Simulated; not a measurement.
**Ho2O3: rattling a relaxed structure**

The structure comes from a generated guess, relaxed at this level; another structure or a mixture of phases may lie lower.

Method: DFT PBE, scalar-relativistic, plane waves, PAW, and for the lanthanide a 4f-in-core norm-conserving potential. Cutoff 690 eV; k points 6×6×4 on the computed 5-atom cell (Γ-centred); Gaussian smearing, width 0.02 eV; no spin polarisation.

The cell below (5 atoms, space group P-3m1 (No. 164)) is relaxed within its symmetry.

```
Ho O
1.0
     3.64012    0.00000    0.00000
    -1.82006    3.15243    0.00000
     0.00000    0.00000    5.85161
Ho O
2 3
Direct
  0.33333 0.66667 0.25086
  0.66667 0.33333 0.74914
  0.00000 0.00000 0.00000
  0.33333 0.66667 0.64557
  0.66667 0.33333 0.35443
```

For the test a repeat of it with 10 atoms (edges 3.64, 5.85, 6.30 Å) was strained at random (σ = 1.5 % a component), the atoms were moved at random (σ = 0.05 Å), and all was relaxed again on a coarse 4×2×2 mesh (in the run’s order of axes) with 0.10 eV smearing, with no symmetry imposed.

Problem. What happens?

Solution. It returns, within 1 meV/atom of the unmoved cell on that mesh and with the same symmetry when read at 0.1 Å (P-1 at 0.01 Å, so small strains and shifts remain). So it is stable against the distortions that fit this cell and that this random move excites. Modes that don't fit the cell aren't tested.

The lanthanide is trivalent by construction, without f bands, f moments or other valences.

Wall times, where recorded: PBE single point (10 atoms), 25 s; PBE cell relaxation (2 runs, 5 to 10 atoms), 59 s to 2.5 min each. They ran on one thread of AMD EPYC (Zen 3). Launch command: `dft run input.yaml --threads 1 --pin off --max-ram 2560MiB --backend cpu --events-out ev --progress --plain --runs-dir out`. Each time covers all that its run computed. The hosts were shared, so the times are rough. The program was a development build.
